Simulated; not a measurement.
# linear Y chain, moments started antiparallel: one chain at several levels of theory

Wanted: the relaxed geometry and the open channels of the linear Y chain, moments started antiparallel, by several methods.

Method: DFT PBE, plane waves, PAW; relaxation of a chain's period, in the first sound run; inputs show where later runs differ.

Report form: the programs' logs are mostly left out.

### 1. Set-up

The cell holds 2 atoms: 2 Y. Its edges and angles: a = 7.500 Å, b = 7.500 Å, c = 7.220 Å, α = 90.0°, β = 90.0°, γ = 90.0°. Vacuum lies along a and b. The structure's axis is c.

### 2. The relaxed wire, level PBE, cutoff 420 eV

Band widths follow the bond lengths, so the chain is relaxed first. The atoms and the third cell vector are free; the box across stays fixed as vacuum. Moments are seeded so that a magnetic state can form if it lies lower. A Fermi-Dirac smearing is set since the result may be a metal. The pressure printed is a third of the stress's trace over the whole box, vacuum included; only the stress along the axis is relaxed.

File input.yaml:

```yaml
crystal:
  lattice:
    - [7.5, 0.0, 0.0]
    - [0.0, 7.5, 0.0]
    - [0.0, 0.0, 7.22]
  atoms:
    - { symbol: "Y", position: [0.5, 0.5, 0.0], spin: 1.0 }
    - { symbol: "Y", position: [0.5, 0.5, 0.5], spin: -1.0 }
magnetization:
  spin_polarized: true
kpoints:
  mp_grid: { grid: [1, 1, 12] }
scf:
  occupations: { method: fermi_dirac, width: 0.05 }
hamiltonian:
  xc: pbe
relax:
  cell: { fix: [a, b, alpha, beta, gamma] }
  max_steps: 60
```

Launch:

```console
$ dft run input.yaml --threads 4 --pin off --max-ram 8192MiB --backend cpu --events-out ev --progress --plain --runs-dir out
```

Run time: 12 s. Hardware: 4 threads of Arm Neoverse V2, shared host; peak memory 0.65 GiB.

Step by step:

```csv
step,energy less that of the first step (eV),largest force component (eV/Å),pressure (GPa),volume (Å³)
1,0.0000,0.0000,-0.98,406.12
2,-0.1769,0.0000,-0.94,392.01
3,-0.3811,0.0000,-0.82,372.21
4,-0.5284,0.0000,-0.57,352.42
5,-0.5665,0.0000,-0.47,340.86
6,-0.5663,0.0000,-0.18,326.87
7,-0.5762,0.0000,-0.39,335.11
8,-0.5770,0.0000,-0.34,333.04
9*,-0.5768,0.0000,-0.34,333.04
```

Relaxation steps marked * repeat the geometry before them on a plane-wave basis chosen anew for their cell, so energy and pressure can jump there. Relaxation step 6 was tried and not accepted.

The run keeps the 16 symmetry operations that it works with, so distortions that break them were not tested.

```csv
cell as run,before,after,change
c (Å),7.220,5.921,-18.0 %
```

Final coordinates:

```
Y
1.0
     7.50000    0.00000    0.00000
     0.00000    7.50000    0.00000
     0.00000    0.00000    5.92072
Y
2
Cartesian
  3.7500 3.7500 0.0000
  3.7500 3.7500 2.9604
```

This step gave:

```yaml
energy_at_zero_smearing: -7691.7222 eV
cell_length_along_the_wire: 5.921 Å
```

The cell's length comes to 5.921 Å with no moment. The two atoms stand evenly on a line, so the true period is half of it. That is -18 % against the start, more than a small adjustment.

The cell shrank by 18.0 % in its periodic edges.

### 3. The wire at its relaxed period, level PBE, cutoff 420 eV

This step: DFT PBE, plane waves, PAW; channels and complex bands of a perfect chain.

At the relaxed period the Bloch states of the perfect chain are found at each energy: those that move forward count the open channels, and those that decay describe how a disturbance dies away inside the wire itself. An energy step of 0.035 eV is under the 0.039 eV that the program asks for its thermal average at 300 K.

File input.yaml:

```yaml
crystal:
  lattice:
    - [7.5, 0.0, 0.0]
    - [0.0, 7.5, 0.0]
    - [0.0, 0.0, 5.9207204624]
  atoms:
    - { symbol: "Y", position: [0.5, 0.5, 0.0] }
    - { symbol: "Y", position: [0.5, 0.5, 0.5] }
kpoints:
  mp_grid: { grid: [1, 1, 14] }
  band_path: { path: ["Γ", Z], npoints: 60 }
scf:
  occupations: { method: fermi_dirac, width: 0.05 }
hamiltonian:
  xc: pbe
output:
  transmission:
    e_range: [-2, 2]
    de: 0.035
    kmesh: [1, 1]
    reduced_basis: true
    leads: [[0, 0]]
  dos: { projected: true, e_range: [-6, 4] }
  write_potential: true
  write_density: true
  volumetric_format: npy
  elf: true
```

Elapsed: 14 s, on 4 threads; peak memory 0.58 GiB.

This step gave:

```yaml
energy_at_zero_smearing: -7691.7154 eV
channels_at_the_energy_nearest_the_fermi_level_one_spin: 4
conductance_of_the_lead_as_this_run_defines_it: 4.000 G₀
band_gap: 0 eV
```

Table of open channels of the lead, one spin by energy, zero at the Fermi level:

```csv
energy (eV),"open channels of the lead, one spin"
-2.00,1
-1.90,1
-1.79,1
-1.69,1
-1.58,1
-1.48,1
-1.37,1
-1.23,1
-1.12,1
-1.02,1
-0.92,1
-0.81,1
-0.70,1
-0.60,1
-0.49,3
-0.39,3
-0.28,4
-0.18,4
-0.07,4
-0.01,4
0.07,4
0.17,4
0.28,4
0.38,4
0.48,5
0.59,5
0.69,5
0.80,6
0.91,6
1.01,6
1.11,6
1.22,6
1.36,4
1.47,4
1.57,4
1.68,4
1.78,4
1.89,3
1.99,3
```

The slowest values at each energy, most degenerate partners merged, listed up to 1.5 1/Å. The Im kz of the slowest decaying states by energy, zero at the Fermi level:

```csv
energy (eV),decay 1 (Å⁻¹),decay 2 (Å⁻¹),decay 3 (Å⁻¹),decay 4 (Å⁻¹)
-2.0000,0.537,0.565,0.885,0.953
-1.7550,0.493,0.515,0.843,0.913
-1.5100,0.444,0.463,0.798,0.87
-1.2650,0.387,0.407,0.750,0.825
-0.9850,0.306,0.338,0.690,0.768
-0.7400,0.206,0.267,0.632,0.715
-0.4950,0.177,0.567,0.655,0.878
-0.2500,0.492,0.589,0.836,0.965
-0.0050,0.401,0.511,0.792,0.930
0.2400,0.277,0.417,0.743,0.894
0.4850,0.288,0.690,0.855,1.08
0.7650,0.619,0.809,1.04,1.15
1.0100,0.541,0.767,1.01,1.12
1.2550,0.420,0.721,0.971,1.09
1.5000,0.318,0.673,0.931,1.06
1.7450,0.345,0.62,0.890,1.03
```

Electronic bands along the path, in eV, zero at the Fermi level:

```csv
point,band 9,band 10,band 11,band 12,band 13,band 14,band 15
Γ,-2.38,-0.54,-0.54,-0.29,0.46,0.70,1.29
halfway,-1.88,-0.24,-0.24,0.18,0.64,0.65,0.87
Z,-0.74,-0.74,0.52,0.52,0.52,0.52,1.18
```

ELF in the ca plane at fractional y = 0.500, with atoms of Y within 0.2 Å of it. It is the smooth field of the valence electrons, not physical close to the nuclei.

Ten even steps from '_' (0.04) to '@' (0.83), each cell a mean:
```
::..__________..::..__________..
................................
....::----::........::----::....
__..--++++==::..__..--++++==::..
__..==**##++::____..==**##++::__
____--**##++..______--**##++..__
....::++**--........::++**--....
%%**----==--++%%%%**----==--++%%
@@@@**::::--%%@@@@@@**::::--%%@@
++@@##::..==@@##++@@##::..==@@##
%%@@##::::==@@@@%%@@##::::==@@@@
@@@@++------##@@@@@@++------##@@
++--::==++--::==++--::==++--::==
____::**##==..______::**##==..__
____--####++::______--####++::__
__..==****++::____..==****++::__
....::====--::......::====--::..
................................
....__________......__________..
::..__________..::..__________..
```
Columns run along c (5.9 Å), rows up along a (7.5 Å). Atoms in or near the plane, at fractional coordinates: Y at (0.00, 0.50), Y at (0.50, 0.50).

Electrostatic potential energy in the ca plane at fractional y = 0.500, with atoms of Y within 0.2 Å of it. With pseudopotentials it is smooth inside the atoms' cores, unlike the true potential.

Ten even steps from '0' (-58 eV) to '9' (3 eV), each cell a mean:
```
9999999999999999
9999999999999999
9999999999999999
9999999999999999
9999999999999999
9999999999999999
8899998888999988
4689987546899875
0268874102688741
0048862000488620
0158873001588730
2478985224789852
6789998767899987
8899999888999998
9999999999999999
9999999999999999
9999999999999999
9999999999999999
9999999999999999
9999999999999999
```
Columns run along c (5.9 Å; values clipped at the 3rd and 97th percentile), rows up along a (7.5 Å). Atoms in or near the plane, at fractional coordinates: Y at (0.00, 0.50), Y at (0.50, 0.50).

Valence density in the ca plane at fractional y = 0.500, with atoms of Y within 0.2 Å of it. It is the smooth field of the valence electrons, not physical close to the nuclei.

Ten even steps from '_' (0.0 e/Å³) to '@' (3.6 e/Å³), each cell a mean:
```
________________________________
________________________________
________________________________
________________________________
________________________________
________________________________
________________________________
--::________..::--::________..::
%%**::____..--##%%**::____..--##
@@%%--..__..**@@@@%%--..__..**@@
@@##--____..++@@@@##--____..++@@
++--..______::++++--..______::++
..____________....____________..
________________________________
________________________________
________________________________
________________________________
________________________________
________________________________
________________________________
```
Columns run along c (5.9 Å), rows up along a (7.5 Å). Atoms in or near the plane, at fractional coordinates: Y at (0.00, 0.50), Y at (0.50, 0.50).

By hand: the program gives 5.5097 × 10^14 S/m² over the cell's cross-section of 56.25 Å² = 5.625 × 10^-19 m², so one cell conducts 3.099 × 10^-4 S. Divided by G0 = 2e²/h = 7.748 × 10^-5 S this is 4.00 G0, a resistance of 3.23 kΩ.

At the computed energy nearest the Fermi level there are 4 channels a spin, and the thermal average gives 4.00 G₀.

### 4. Relaxation of atoms and period, cutoff 500 eV

This step: DFT r2SCAN, plane waves, PAW; relaxation of a chain's period.

The relaxation is repeated under another functional. r2SCAN also reads the kinetic-energy density; it often gives larger moments and wider gaps than PBE, at a higher cost. Against the first PBE run of this kind, the cutoff is 500 eV against 420.

File input.yaml:

```yaml
crystal:
  lattice:
    - [7.5, 0.0, 0.0]
    - [0.0, 7.5, 0.0]
    - [0.0, 0.0, 7.22]
  atoms:
    - { symbol: "Y", position: [0.5, 0.5, 0.0], spin: 1.0 }
    - { symbol: "Y", position: [0.5, 0.5, 0.5], spin: -1.0 }
magnetization:
  spin_polarized: true
kpoints:
  mp_grid: { grid: [1, 1, 12] }
scf:
  occupations: { method: fermi_dirac, width: 0.05 }
hamiltonian:
  xc: r2scan
relax:
  cell: { fix: [a, b, alpha, beta, gamma] }
  max_steps: 60
```

Wall time 86 s (4 threads); peak memory 1.5 GiB; 5.6 min of CPU time.

Relaxation path:

```csv
step,energy less that of the first step (eV),largest force component (eV/Å),pressure (GPa),volume (Å³)
1,0.0000,0.0000,-0.98,406.12
2,-0.1966,0.0000,-0.90,391.10
3,-0.3958,0.0000,-0.75,371.30
4,-0.5227,0.0000,-0.47,351.50
5,-0.5494,0.0000,-0.46,341.37
6,-0.5187,0.0000,-0.06,321.57
7,-0.5592,0.0000,-0.40,335.96
8,-0.5597,0.0000,-0.32,332.60
9,-0.5601,0.0000,-0.35,333.91
10*,-0.5590,0.0000,-0.35,333.91
```

Relaxation steps marked * repeat the geometry before them on a plane-wave basis chosen anew for their cell, so energy and pressure can jump there. Relaxation step 6 was tried and not accepted.

The run keeps the 16 symmetry operations that it works with, so distortions that break them were not tested.

```csv
cell as run,before,after,change
c (Å),7.220,5.936,-17.8 %
```

Final coordinates:

```cif
data_structure
_symmetry_space_group_name_H-M 'P 1'
_symmetry_Int_Tables_number 1
_cell_length_a 7.5000
_cell_length_b 7.5000
_cell_length_c 5.9362
_cell_angle_alpha 90.000
_cell_angle_beta 90.000
_cell_angle_gamma 90.000
_cell_volume 333.91
loop_
_atom_site_label
_atom_site_type_symbol
_atom_site_fract_x
_atom_site_fract_y
_atom_site_fract_z
_atom_site_occupancy
Y1 Y 0.50000 0.50000 0.00000 1
Y2 Y 0.50000 0.50000 0.50000 1
```

The cell's length comes to 5.936 Å, +0.3 % against the first run, with no moment. The two atoms stand evenly on a line, so the true period is half of it. That is -18 % against the start, more than a small adjustment.

The cell shrank by 17.8 % in its periodic edges.

### 5. The perfect wire, level r2SCAN, cutoff 500 eV

This step: DFT r2SCAN, plane waves, PAW; channels and complex bands of a perfect chain.

The channels are counted again under r2SCAN, at the period that it gave. Its window is narrower, to save time.

File input.yaml:

```yaml
crystal:
  lattice:
    - [7.5, 0.0, 0.0]
    - [0.0, 7.5, 0.0]
    - [0.0, 0.0, 5.9361819352]
  atoms:
    - { symbol: "Y", position: [0.5, 0.5, 0.0] }
    - { symbol: "Y", position: [0.5, 0.5, 0.5] }
kpoints:
  mp_grid: { grid: [1, 1, 14] }
  band_path: { path: ["Γ", Z], npoints: 60 }
scf:
  occupations: { method: fermi_dirac, width: 0.05 }
hamiltonian:
  xc: r2scan
output:
  transmission:
    e_range: [-0.7, 0.7]
    de: 0.035
    kmesh: [1, 1]
    reduced_basis: true
    leads: [[0, 0]]
  dos: { projected: true, e_range: [-6, 4] }
```

Run time: 17 s. Hardware: 4 threads; peak memory 1 GiB.

At the computed energy nearest the Fermi level there are 4 channels a spin, and the thermal average gives 3.99 G₀.

### 6. Relaxation of atoms and period

This step: DFT PBEsol, plane waves, PAW; relaxation of a chain's period.

The relaxation is repeated under another functional. PBEsol weakens PBE's gradient terms and usually lands between LDA and PBE.

File input.yaml:

```yaml
crystal:
  lattice:
    - [7.5, 0.0, 0.0]
    - [0.0, 7.5, 0.0]
    - [0.0, 0.0, 7.22]
  atoms:
    - { symbol: "Y", position: [0.5, 0.5, 0.0], spin: 1.0 }
    - { symbol: "Y", position: [0.5, 0.5, 0.5], spin: -1.0 }
magnetization:
  spin_polarized: true
kpoints:
  mp_grid: { grid: [1, 1, 12] }
scf:
  occupations: { method: fermi_dirac, width: 0.05 }
hamiltonian:
  xc: pbesol
relax:
  cell: { fix: [a, b, alpha, beta, gamma] }
  max_steps: 60
```

It took 11 s on 4 threads; peak memory 0.66 GiB.

Step by step:

```csv
step,energy less that of the first step (eV),largest force component (eV/Å),pressure (GPa),volume (Å³)
1,0.0000,0.0000,-1.08,406.12
2,-0.2166,0.0000,-1.05,390.60
3,-0.4562,0.0000,-0.96,370.80
4,-0.6473,0.0000,-0.72,350.50
5,-0.7314,0.0000,-0.57,334.82
6,-0.7128,0.0000,-0.11,315.02
7,-0.7471,0.0000,-0.38,326.65
8*,-0.7469,0.0000,-0.38,326.65
```

Relaxation steps marked * repeat the geometry before them on a plane-wave basis chosen anew for their cell, so energy and pressure can jump there. Relaxation step 6 was tried and not accepted.

Forces are held to the 16 operations that the run works with; a distortion that breaks them can't arise in this run.

```csv
cell as run,before,after,change
c (Å),7.220,5.807,-19.6 %
```

Final coordinates:

```xyz
2
Lattice="7.5000 0.0000 0.0000 0.0000 7.5000 0.0000 0.0000 0.0000 5.8071" Properties=species:S:1:pos:R:3
Y     3.7500    3.7500    0.0000
Y     3.7500    3.7500    2.9036
```

The cell's length comes to 5.807 Å, -1.9 % against the first run, with no moment. The two atoms stand evenly on a line, so the true period is half of it. That is -20 % against the start, more than a small adjustment.

### 7. The perfect wire, level PBEsol, cutoff 420 eV

This step: DFT PBEsol, plane waves, PAW; channels and complex bands of a perfect chain.

The channels are counted again under PBEsol, at the period that it gave.

File input.yaml:

```yaml
crystal:
  lattice:
    - [7.5, 0.0, 0.0]
    - [0.0, 7.5, 0.0]
    - [0.0, 0.0, 5.8071410438]
  atoms:
    - { symbol: "Y", position: [0.5, 0.5, 0.0] }
    - { symbol: "Y", position: [0.5, 0.5, 0.5] }
kpoints:
  mp_grid: { grid: [1, 1, 14] }
  band_path: { path: ["Γ", Z], npoints: 60 }
scf:
  occupations: { method: fermi_dirac, width: 0.05 }
hamiltonian:
  xc: pbesol
output:
  transmission:
    e_range: [-2, 2]
    de: 0.035
    kmesh: [1, 1]
    reduced_basis: true
    leads: [[0, 0]]
  dos: { projected: true, e_range: [-6, 4] }
```

Run time: 15 s. Hardware: 4 threads; peak memory 0.59 GiB.

Table of open channels of the lead, one spin by energy, zero at the Fermi level:

```csv
energy (eV),"open channels of the lead, one spin"
-2.000,1
-1.895,1
-1.790,1
-1.685,1
-1.615,1
-1.510,1
-1.405,1
-1.300,1
-1.195,1
-1.090,1
-0.985,1
-0.915,1
-0.810,1
-0.705,1
-0.600,1
-0.495,3
-0.390,3
-0.285,4
-0.215,4
-0.110,4
-0.005,4
0.100,4
0.205,4
0.310,4
0.415,4
0.485,5
0.590,5
0.695,6
0.800,6
0.905,6
1.010,6
1.115,6
1.185,6
1.290,6
1.395,4
1.500,4
1.605,4
1.710,4
1.815,4
1.885,4
```

At the computed energy nearest the Fermi level there are 4 channels a spin, and the thermal average gives 4.00 G₀.

### 8. Relaxing the period

This step: DFT RPBE, plane waves, PAW; relaxation of a chain's period.

The relaxation is repeated under another functional. RPBE strengthens the exchange enhancement and tends to longer, weaker bonds than PBE.

File input.yaml:

```yaml
crystal:
  lattice:
    - [7.5, 0.0, 0.0]
    - [0.0, 7.5, 0.0]
    - [0.0, 0.0, 7.22]
  atoms:
    - { symbol: "Y", position: [0.5, 0.5, 0.0], spin: 1.0 }
    - { symbol: "Y", position: [0.5, 0.5, 0.5], spin: -1.0 }
magnetization:
  spin_polarized: true
kpoints:
  mp_grid: { grid: [1, 1, 12] }
scf:
  occupations: { method: fermi_dirac, width: 0.05 }
hamiltonian:
  xc: rpbe
relax:
  cell: { fix: [a, b, alpha, beta, gamma] }
  max_steps: 60
```

Wall time 10 s (4 threads); peak memory 0.66 GiB; 37 s of CPU time.

Relaxation path:

```csv
step,energy less that of the first step (eV),largest force component (eV/Å),pressure (GPa),volume (Å³)
1,0.0000,0.0000,-0.88,406.12
2,-0.1535,0.0000,-0.80,392.73
3,-0.3272,0.0000,-0.67,372.93
4,-0.4349,0.0000,-0.40,353.13
5,-0.4470,0.0000,-0.34,345.18
6,-0.4496,0.0000,-0.28,339.26
7*,-0.4495,0.0000,-0.28,339.26
```

Relaxation steps marked * repeat the geometry before them on a plane-wave basis chosen anew for their cell, so energy and pressure can jump there.

Forces are held to the 16 operations that the run works with; a distortion that breaks them can't arise in this run.

```csv
cell as run,before,after,change
c (Å),7.220,6.031,-16.5 %
```

Final coordinates:

```
Y
1.0
     7.50000    0.00000    0.00000
     0.00000    7.50000    0.00000
     0.00000    0.00000    6.03129
Y
2
Cartesian
  3.7500 3.7500 0.0000
  3.7500 3.7500 3.0156
```

The cell's length comes to 6.031 Å, +1.9 % against the first run, with no moment. The two atoms stand evenly on a line, so the true period is half of it. That is -16 % against the start, more than a small adjustment.

### 9. Bands of the perfect wire, level RPBE, cutoff 420 eV

This step: DFT RPBE, plane waves, PAW; channels and complex bands of a perfect chain.

The channels are counted again under RPBE, at the period that it gave.

File input.yaml:

```yaml
crystal:
  lattice:
    - [7.5, 0.0, 0.0]
    - [0.0, 7.5, 0.0]
    - [0.0, 0.0, 6.0312857574]
  atoms:
    - { symbol: "Y", position: [0.5, 0.5, 0.0] }
    - { symbol: "Y", position: [0.5, 0.5, 0.5] }
kpoints:
  mp_grid: { grid: [1, 1, 14] }
  band_path: { path: ["Γ", Z], npoints: 60 }
scf:
  occupations: { method: fermi_dirac, width: 0.05 }
hamiltonian:
  xc: rpbe
output:
  transmission:
    e_range: [-2, 2]
    de: 0.035
    kmesh: [1, 1]
    reduced_basis: true
    leads: [[0, 0]]
  dos: { projected: true, e_range: [-6, 4] }
```

It took 16 s on 4 threads; peak memory 0.6 GiB.

At the computed energy nearest the Fermi level there are 4 channels a spin, and the thermal average gives 4.00 G₀.

### 10. Side by side

Times are for 4 threads of Arm Neoverse V2, shared host. Results by setting:

```csv
no.,level,conductance of the lead as this run defines it (G₀),time,memory (GiB)
1,PBE,4.000,14 s,0.58
2,r2SCAN,3.995,17 s,1.0
3,PBEsol,4.000,15 s,0.59
4,RPBE,4.000,16 s,0.6
```

### 11. The relaxed wire, cutoff 979.61 eV

This step: DFT PBE, plane waves, norm-conserving; relaxation of a chain's period.

The same functional on other atomic datasets tests how far the result hangs on the treatment of the cores. Against the first PBE run of this kind, the cutoff is 979.61 eV against 420.

File input.yaml:

```yaml
crystal:
  lattice:
    - [7.5, 0.0, 0.0]
    - [0.0, 7.5, 0.0]
    - [0.0, 0.0, 7.22]
  atoms:
    - { symbol: "Y", position: [0.5, 0.5, 0.0], spin: 1.0 }
    - { symbol: "Y", position: [0.5, 0.5, 0.5], spin: -1.0 }
magnetization:
  spin_polarized: true
kpoints:
  mp_grid: { grid: [1, 1, 12] }
scf:
  occupations: { method: fermi_dirac, width: 0.05 }
hamiltonian:
  xc: pbe
  pseudopotentials: { kind: nc }
relax:
  cell: { fix: [a, b, alpha, beta, gamma] }
  max_steps: 60
```

Wall time 1.9 min (4 threads); peak memory 1.4 GiB.

The cell's length comes to 5.922 Å, +0.0 % against the first run, with no moment. The two atoms stand evenly on a line, so the true period is half of it. That is -18 % against the start, more than a small adjustment.

(Part 1 of 2 ends here.)

[Logs are printed without paths, hosts, clocks, repeated set-up lines and the standing remarks that a program may print on its own settings, such as how far it seeks lower states.]

[Hosts, paths, dates, database ids (printed as entryN), source tags and the programs' standing remarks are cut or masked in the printed files.]
